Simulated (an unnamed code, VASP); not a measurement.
# WS2: VASP beside the unnamed code

```
S W
1.0
     3.18101    0.00000    0.00000
    -1.59051    2.75484    0.00000
     0.00000    0.00000   30.08000
S W
2 1
Direct
  0.66667 0.33333 0.23307
  0.66667 0.33333 0.33674
  0.33333 0.66667 0.28491
```

Alike in both runs: functional r2SCAN; k mesh 12 × 12 × 1; occupations gaussian, width 0.03 eV; no spin polarisation.

The unnamed code relaxed the structure, and its values are those at the end. VASP's run is a single point on that final structure, the one shown.

|  | VASP | unnamed code |
| --- | --- | --- |
| version | VASP 6.6.1 | unnamed code |
| potentials or method | VASP PAW PBE potentials, release 64 (S, W_sv) | scalar-relativistic, plane waves, PAW |
| plane-wave cutoff (eV) | 520 | 500 |
| valence electrons in the cell | 26 | 26 |

```csv
,VASP,unnamed code,unnamed code less VASP
gap on the k mesh at the Fermi level (eV),1.91,1.90,-0.015
least direct gap on the mesh (eV),1.93,1.92,-0.004
rms of the force components (eV/Å),0.010,0.000,-0.0102
```

The functional is the same, so the differences come from potentials, cutoffs and numerics. The unnamed code warned: «slab_cell_height_set».

Caveats: the PAW data sets were made with another functional, which shifts forces and pressure a little (VASP); spin-orbit coupling is left out, which moves the levels of the heavy elements. r2SCAN opens gaps a little over a GGA but as a rule still falls short of measured ones.

Cost of the runs:

- unnamed code: 56 s of wall time on 2 threads of an Intel Xeon Platinum 8488C (Sapphire Rapids), started by `dft run input.yaml --threads 2 --pin off --max-ram 5120MiB --backend cpu --events-out ev --progress --plain --runs-dir out`.

Each run was timed once on a host shared with other jobs, which can slow it. The unnamed code's time covers its whole relaxation, of 4 steps. The unnamed code was a development build.
